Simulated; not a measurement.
## Levels of theory for GeSnFF (chair-type functionalised monolayer)

All numbers come from an electronic-structure code. The calculation is non-magnetic, and the structure need not be a phase that has been made.

Structure: GeSnFF as a chair-type functionalised monolayer, at its r2SCAN minimum. The sheet's in-plane cell has a = 4.584 Å, b = 4.584 Å (γ = 120.0°), and its outermost atoms lie 4.24 Å apart along the normal. Around Ge lie 1 F at 1.76 Å and 3 Sn at 2.70 Å; around Sn lie 1 F at 1.93 Å and 3 Ge at 2.70 Å; around F lie 1 Ge at 1.76 Å; around F lie 1 Sn at 1.93 Å.

```yaml
crystal:
  lattice:
    - [4.58357, 0.00000, 0.00000]
    - [-2.29179, 3.96949, 0.00000]
    - [0.00000, 0.00000, 32.26547]
  atoms:
    - { symbol: Ge, position: [0.33333, 0.66667, 0.31844] }
    - { symbol: Sn, position: [0.66667, 0.33333, 0.30119] }
    - { symbol: F, position: [0.33333, 0.66667, 0.37288] }
    - { symbol: F, position: [0.66667, 0.33333, 0.24146] }
```
Periodic in the plane only; c spans the vacuum.

Relaxed lattice by functional, symmetry kept:
```tsv
functional	k mesh	a (Å)	thickness (Å)
PBE	6×6×1	4.677	4.29
r2SCAN	6×6×1	4.584	4.24
PBEsol	6×6×1	4.591	4.26
LDA	6×6×1	4.534	4.21
```

Gaps on the r2SCAN cell, each the least over its mesh and the special points:
```json
{"level": "LDA", "k mesh": "6×6×1", "gap (eV)": "0", "kind": "–", "edges": "–", "least direct gap (eV)": "–", "rough cost": "17 core-seconds"}
{"level": "PBE", "k mesh": "6×6×1", "gap (eV)": "0", "kind": "–", "edges": "–", "least direct gap (eV)": "–", "rough cost": "40 core-seconds"}
{"level": "PBE+SOC", "k mesh": "6×6×1", "gap (eV)": "0.26", "kind": "direct", "edges": "Γ", "least direct gap (eV)": "0.26", "rough cost": "2.3 core-minutes"}
{"level": "r2SCAN", "k mesh": "6×6×1", "gap (eV)": "0", "kind": "–", "edges": "–", "least direct gap (eV)": "–", "rough cost": "50 core-seconds"}
```
All runs use a smearing of 0.02 eV.
Wave cutoffs: 420 eV, 500 eV (r2SCAN).
Costs come from shared machines and give only the order; PBE's includes the band path. The runs had 4 threads of Arm Neoverse V1, with other jobs on the host.

With r2SCAN the gap closes, the bands meeting at Γ. With PBE+SOC the gap is 0.26 eV and direct, at Γ. With so small a gap spin-orbit coupling can invert the bands, which the size of the gap doesn't show: the edges may have crossed and parted again.

The levels disagree on the kind of gap: direct with PBE+SOC; zero gap with LDA, PBE, r2SCAN.

Only the levels marked +SOC include spin-orbit coupling.

For some runs the program warns that the potential is rough where the density is thin, which bears on empty states near the vacuum.
